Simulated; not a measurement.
An input:

```yaml
crystal:
  lattice:
    - [3.6899620664, 0.0, 0.0]
    - [-1.8449810332, 3.1956008885, 0.0]
    - [0.0, 0.0, 5.7378025247]
  atoms:
    - { symbol: Tl, position: [0.3333333333, 0.6666666667, 0.25] }
    - { symbol: Tl, position: [0.6666666667, 0.3333333333, 0.75] }
hamiltonian:
  xc: rpbe
  pseudopotentials:
    kind: paw_fr
    paw:
      Tl: "pseudopotentials/Tl.paw"
basis:
  ecutwfc: 420
  fft_grid_basis: typed
kpoints:
  mp_grid: { grid: [10, 10, 6], shift: [0, 0, 0] }
magnetization:
  noncollinear: true
  spin_orbit: true
scf:
  occupations: { method: fermi_dirac, width: 0.1 }
```

Output

```
Engine: dft, aarch64-unknown-linux-gnu
Pseudopotentials: kind: paw_fr
Pseudopotential: Tl, paw_fr, valence charge 13, recommended cutoff 420 eV (normal) 
Functional definition: RPBE
  parameter kappa = 0.804
  parameter beta = 0.06672455060314922
  exchange = rpbe_x(kappa = kappa, mu = beta*pi^2/3)
  correlation = pbe_c(beta = beta)
non-collinear run that drives no moment, with spin-orbit: no starting moment large enough to seed its density (crystal.atoms[].spin), no starting occupations that ask for one, no magnetisation constraint and no magnetic field, so the semilocal B_xc is pinned to zero
Crystal: 2 atoms, lattice volume = 67.658 Å³
Basis set: ecut = 420 eV, 1339 PW (Γ)
Bands: 34, of which v1, the nominal top of the filled ones, is band 26 counted from 1 (25 counted from 0)
Symmetry: 24 space group operations + 24 with time reversal
Magnetic group: BNS 194.264 (UNI 1494), of the structure as read, at distance tolerance 4.1e-5 Å
k-points: 56 of 600
Projection manifold: j_resolved (fully-relativistic pseudo-atomic orbitals)
Non-local potential: Tl, projectors of the file, l = 0: 2, l = 1: 4, l = 2: 4, l = 3: 2
PAW form: soft (Blöchl's): semilocal exchange-correlation on the pseudo side does not see the compensation charge
PAW frozen core: Tl, regenerated for the run's functional, and the local potential with it (the file was generated under x = pbe(κ = 0.804, μ = 0.2195149727645171), c = pbe(β = 0.06672455060314922))
PAW one-centre angular grid: Tl, 590 points (default); XC on 64 Gauss nodes
Initial density: superposition of atomic densities (chi_scale 0.1, normalization cell)
Initial wavefunctions: pseudopotential atomic-orbital guess
Functional: x = rpbe, c = pbe(β = 0.06672455060314922)
SCF iter   1: F=—  HF=-22989.752367 eV  |F-HF|=—  |Δ(HF+E_count)|=         —  Δρ=7.24e-3  dr2=5.36e-2  dr2_m=0.00e0 (ungated)  ethr=3.10e-3  |M|=0.00e0 ∫|m|=0.00e0 μB  |m|>n=0.0e0 m-floor=0.0e0 τ_xc=0.0e0  β_m=0.30  ⟨swp⟩=7.1  Hψ=4592  notcnv=0  defer=2
spin=Noncollinear: Kerker preconditioning applied to the charge; magnetization (m_x, m_y, m_z) channels mix plain (no charge-response kernel on spin).
SCF iter   2: F=—  HF=-22989.740214 eV  |F-HF|=—  |Δ(HF+E_count)|=   1.22e-2  Δρ=5.61e-3  dr2=3.15e-2  dr2_m=0.00e0 (ungated)  ethr=2.06e-4  |M|=0.00e0 ∫|m|=0.00e0 μB  |m|>n=0.0e0 m-floor=0.0e0 τ_xc=0.0e0  β_m=0.65  ⟨swp⟩=1.0  Hψ=1177  notcnv=0  defer=8
SCF iter   3: F=—  HF=-22989.733678 eV  |F-HF|=—  |Δ(HF+E_count)|=   6.54e-3  Δρ=1.59e-3  dr2=1.22e-3  dr2_m=0.00e0 (ungated)  ethr=1.21e-4  |M|=0.00e0 ∫|m|=0.00e0 μB  |m|>n=0.0e0 m-floor=0.0e0 τ_xc=0.0e0  β_m=0.82  ⟨swp⟩=2.0  Hψ=1549  notcnv=0  defer=8
SCF iter   4: F=—  HF=-22989.734282 eV  |F-HF|=—  |Δ(HF+E_count)|=   6.04e-4  Δρ=3.88e-4  dr2=1.69e-4  dr2_m=0.00e0 (ungated)  ethr=4.68e-6  |M|=0.00e0 ∫|m|=0.00e0 μB  |m|>n=0.0e0 m-floor=0.0e0 τ_xc=0.0e0  β_m=0.81  ⟨swp⟩=3.0  Hψ=1722  notcnv=0  defer=54
SCF iter   5: F=—  HF=-22989.734304 eV  |F-HF|=—  |Δ(HF+E_count)|=   2.24e-5  Δρ=1.43e-4  dr2=1.47e-5  dr2_m=0.00e0 (ungated)  ethr=6.48e-7  |M|=0.00e0 ∫|m|=0.00e0 μB  |m|>n=0.0e0 m-floor=0.0e0 τ_xc=0.0e0  β_m=0.91  ⟨swp⟩=2.8  Hψ=1810  notcnv=0  defer=54
SCF iter   6: F=—  HF=-22989.734323 eV  |F-HF|=—  |Δ(HF+E_count)|=   1.87e-5  Δρ=2.15e-5  dr2=3.60e-7  dr2_m=0.00e0 (ungated)  ethr=5.66e-8  |M|=0.00e0 ∫|m|=0.00e0 μB  |m|>n=0.0e0 m-floor=0.0e0 τ_xc=0.0e0  β_m=0.95  ⟨swp⟩=2.0  Hψ=1498  notcnv=0  defer=54
SCF iter   7: F=-22989.734323 eV  HF=-22989.734323 eV  |F-HF|=1.17e-8  |Δ(HF+E_count)|=   6.78e-7  Δρ=7.81e-6  dr2=5.98e-8  dr2_m=0.00e0 (ungated)  ethr=3.85e-10  |M|=0.00e0 ∫|m|=0.00e0 μB  |m|>n=0.0e0 m-floor=0.0e0 τ_xc=0.0e0  ⟨swp⟩=2.6  Hψ=1943  notcnv=0
SCF 1 converged in 7 iterations: F = -22989.734323 eV  dr2 = 5.98e-8
SCF converged after 7 iterations
Magnetization: |M| = 0.0000 μB,  M = (+0.0000, +0.0000, +0.0000) μB
Absolute magnetization: 0.0000 μB (∫|m|)
  site 0: m = (+0.0000, +0.0000, +0.0000) μB, |m| = 0.0000 μB  (R = 1.47 Å)
  site 1: m = (+0.0000, +0.0000, +0.0000) μB, |m| = 0.0000 μB  (R = 1.47 Å)
Free energy (F): -22989.734323 eV
Harris-Foulkes:  -22989.734323 eV  (|F-HF|=1.17e-8)
Internal energy: -22989.700177 eV  (E = F + TS)
E sigma→0 (E₀):  -22989.717250 eV
Entropy (-TS):   -0.034147 eV (-17.073 meV/atom)
Fermi energy:    8.236093 eV
--- Per-component energies (eV) ---
  E_band       = -34.289003
  E_kinetic    = 666.466779
  E_local      = -1942.756110  (includes V_loc(G=0)·N_el)
  E_nonlocal   = 632.004063
  E_hartree    = 718.277791
  E_xc         = -461.410457
  E_vxc        = -282.837829  (∫ρ·V_xc dr)
  E_paw        = -20430.017304  (= ΣΔE_a)
  E_vpaw       = -543.711071  (= ΣTr[D̂ρ^β])
  E_aug_tail   = 0.000067  (compensation charges beyond the density's cutoff)
  E_ewald      = -2172.452370
  E_core_change = 0.187365  (= ΣΔE_core)
  E_smearing   = -0.034147  (= −TS)
  E_closure    = 0.000000  (closes the sum)
  Σ components = -22989.734323   (vs F -22989.734323, Δ=0.00e0)
```

A run of the calculation behind this (2 atoms in its input) took 6.3 s (wall time) on 4 threads (processor not recorded). The program was a development build.
